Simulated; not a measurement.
This PbS structure is the end of a relaxation. The cell was found from a structure generator's guess, not taken from experiment.

These are results of DFT PBE, scalar-relativistic, plane waves, PAW, not measurements. Cutoff 420 eV, Γ-centred mesh, Gaussian smearing, no spin polarisation.

```
CELL_PARAMETERS angstrom
4.15508 0.00000 0.00000
-2.07754 3.59840 0.00000
0.00000 0.00000 7.36147
ATOMIC_POSITIONS crystal
Pb 0.00000 0.00000 0.50000
Pb 0.00000 0.00000 0.00000
S 0.66667 0.33333 0.25000
S 0.33333 0.66667 0.75000
```

The zero of energy is the elements' standard structures at the same level; no fitted shifts are applied.

Question: Find its symmetry and describe it.

Answer: P6_3/mmc (No. 194), the nickel arsenide type. Conventional cell: a = 4.155 Å, c = 7.361 Å. Pb has 6 S at 3.02 Å; S has 6 Pb at 3.02 Å.

Question: How far does it lie from the elements in energy?

Answer: −0.49 eV/atom. A negative formation energy is needed for stability but isn't enough: competing phases decide.

Question: Is it a metal?

Answer: There is no gap on the 12×12×6 mesh, but valence and conduction bands meet within 0.015 eV, so at this level it has a zero gap rather than a metal's Fermi surface.

Question: From what recipe could a structure generator have reached it?

Answer: One such recipe: 6-connected net, two elements alternating (P6_3/mmc, No. 194). Other recipes can lead to the same cell.

The last run used a 12×12×6 mesh (in the run's order of axes) for its 4-atom cell and Gaussian smearing of 0.10 eV. Spin–orbit coupling, which can matter for Pb, is left out. The zero gap may come from the functional, which often closes small gaps. The reference form of S is held partly by dispersion forces, which this level lacks. Symmetry constrained the relaxation, so the result can be a saddle point.

Wall time of the runs with 4 atoms in the input, where recorded: PBE single point, 2.3 s; PBE cell relaxation (2 runs), 23 to 35 s each. They ran on one thread of Arm Neoverse V2. Launch command: `dft run input.yaml --threads 1 --pin off --max-ram 2560MiB --backend cpu --events-out ev --progress --plain --runs-dir out`. This isn't a like-for-like benchmark. The hosts were shared, and the program was a development build.
